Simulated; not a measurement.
input.yaml

```yaml
crystal:
  lattice:
    - [2.4429852183, 0.0, 0.0]
    - [0.0, 2.4429852183, 0.0]
    - [0.0, 0.0, 2.4429852183]
  atoms:
    - { symbol: V, position: [0.0, 0.0, 0.0] }
hamiltonian:
  xc: blyp
  pseudopotentials:
    kind: paw
    paw:
      V: "pseudopotentials/V.paw"
basis:
  ecutwfc: 420
  fft_grid_basis: typed
kpoints:
  mp_grid: { grid: [14, 14, 14], shift: [0, 0, 0] }
magnetization:
  spin_polarized: false
scf:
  occupations: { method: fermi_dirac, width: 0.1 }
  lower_state_search: "off"
output:
  stress: true
  write_density: true
  write_potential: true
  elf: true
  volumetric_format: npy
```

Terminal output

```
Engine: dft, aarch64-unknown-linux-gnu
Pseudopotentials: kind: paw
Pseudopotential: V, paw, valence charge 13, recommended cutoff 420 eV (normal) 
Functional definition: BLYP
  parameter beta = 0.0042
  parameter a = 0.04918
  parameter b = 0.132
  parameter c = 0.2533
  parameter d = 0.349
  exchange = b88_x(beta = beta)
  correlation = lyp_c(a = a, b = b, c = c, d = d)
Crystal: 1 atoms, lattice volume = 14.580 Å³
Basis set: ecut = 420 eV, 257 PW (Γ), exchange–correlation on 36×36×36 points (8 copies of the dense FFT grid, shifted against one another)
Bands: 11, of which v1, the nominal top of the filled ones, is band 7 counted from 1 (6 counted from 0)
Symmetry: 48 space group operations
Space group: Pm-3m (ITA 221), of the structure as read, at distance tolerance 2.4e-5 Å
k-points: 120 of 2744
Non-local potential: V, projectors of the file, l = 0: 3, l = 1: 2, l = 2: 3, l = 3: 1
PAW form: soft (Blöchl's): semilocal exchange-correlation on the pseudo side does not see the compensation charge
PAW frozen core: V, regenerated for the run's functional, and the local potential with it (the file was generated under x = pbe(κ = 0.804, μ = 0.2195149727645171), c = pbe(β = 0.06672455060314922))
PAW one-centre angular grid: V, 590 points (default); XC on 64 Gauss nodes
Initial density: superposition of atomic densities (neutral atoms: chi_scale 0, normalization atom), corrected by the library's trained network
Initial wavefunctions: pseudopotential atomic-orbital guess
Functional: x = b88, c = lyp
SCF iter   1: F=—  HF=-2918.263565 eV  |F-HF|=—  |Δ(HF+E_count)|=         —  Δρ=2.50e-2  dr2=9.23e-2  ethr=1.77e-3  ⟨swp⟩=4.2  Hψ=6622  notcnv=0
SCF iter   2: F=—  HF=-2918.240644 eV  |F-HF|=—  |Δ(HF+E_count)|=   2.29e-2  Δρ=7.07e-3  dr2=8.60e-3  ethr=7.10e-4  ⟨swp⟩=2.0  Hψ=2755  notcnv=0
SCF iter   3: F=—  HF=-2918.237940 eV  |F-HF|=—  |Δ(HF+E_count)|=   2.70e-3  Δρ=2.18e-3  dr2=4.99e-4  ethr=6.61e-5  ⟨swp⟩=1.6  Hψ=1441  notcnv=0
SCF iter   4: F=—  HF=-2918.237878 eV  |F-HF|=—  |Δ(HF+E_count)|=   6.22e-5  Δρ=5.81e-4  dr2=3.23e-5  ethr=3.84e-6  ⟨swp⟩=2.6  Hψ=1877  notcnv=0
SCF iter   5: F=—  HF=-2918.237889 eV  |F-HF|=—  |Δ(HF+E_count)|=   1.10e-5  Δρ=6.10e-5  dr2=4.09e-7  ethr=2.49e-7  ⟨swp⟩=2.6  Hψ=1892  notcnv=0
SCF iter   6: F=-2918.237889 eV  HF=-2918.237889 eV  |F-HF|=1.90e-9  |Δ(HF+E_count)|=   6.60e-8  Δρ=6.68e-6  dr2=4.99e-9  ethr=7.69e-10  ⟨swp⟩=7.9  Hψ=7938  notcnv=0
SCF 1 converged in 6 iterations: F = -2918.237889 eV  dr2 = 4.99e-9
SCF converged after 6 iterations
Free energy (F): -2918.237889 eV
Harris-Foulkes:  -2918.237889 eV  (|F-HF|=1.90e-9)
Internal energy: -2918.182248 eV  (E = F + TS)
E sigma→0 (E₀):  -2918.210068 eV
Entropy (-TS):   -0.055641 eV (-55.641 meV/atom)
Fermi energy:    15.701092 eV
--- Per-component energies (eV) ---
  E_band       = -155.813628
  E_kinetic    = 337.451689
  E_local      = -1008.695375  (includes V_loc(G=0)·N_el)
  E_nonlocal   = -42.400624
  E_hartree    = 460.118266
  E_xc         = -128.069171
  E_vxc        = -161.950791  (∫ρ·V_xc dr)
  E_paw        = -1123.439250  (= ΣΔE_a)
  E_vpaw       = -200.452305  (= ΣTr[D̂ρ^β])
  E_aug_tail   = 0.000257  (compensation charges beyond the density's cutoff)
  E_ewald      = -1413.163923
  E_core_change = 0.015883  (= ΣΔE_core)
  E_smearing   = -0.055641  (= −TS)
  E_closure    = -0.000000  (closes the sum)
  Σ components = -2918.237889   (vs F -2918.237889, Δ=0.00e0)
--- Stress (GPa, compression-positive) ---
        6.056540       0.000000       0.000000
        0.000000       6.056540       0.000000
        0.000000       0.000000       6.056540
  P = ⅓ Tr σ = 6.0565 GPa (60.565 kbar)
--- Band table (eV; the first three rows and the last of 120) ---
  k-point 0: bands = ["-48.0204", "-21.3399", "-21.3399", "-21.3399", "9.5026", "13.4769", "13.4769", "19.2139", "19.2139", "19.2139", "34.1866"]
  k-point 1: bands = ["-48.0120", "-21.3959", "-21.3352", "-21.3352", "9.6552", "13.5117", "13.5935", "19.0963", "19.0963", "19.2228", "32.9338"]
  k-point 2: bands = ["-47.9886", "-21.5514", "-21.3218", "-21.3218", "10.0927", "13.6104", "13.9286", "18.7797", "18.7797", "19.2478", "30.6826"]
  k-point 119: bands = ["-47.5297", "-22.1117", "-22.1117", "-22.1117", "13.7528", "13.7528", "13.7528", "20.5199", "20.5199", "26.4812", "29.2447"]
```

Run time: the BLYP equation of state behind this needed 0.98 s (wall time) on 2 threads of Arm Neoverse V2. The host was shared, so the time is rough. The program was a development build.
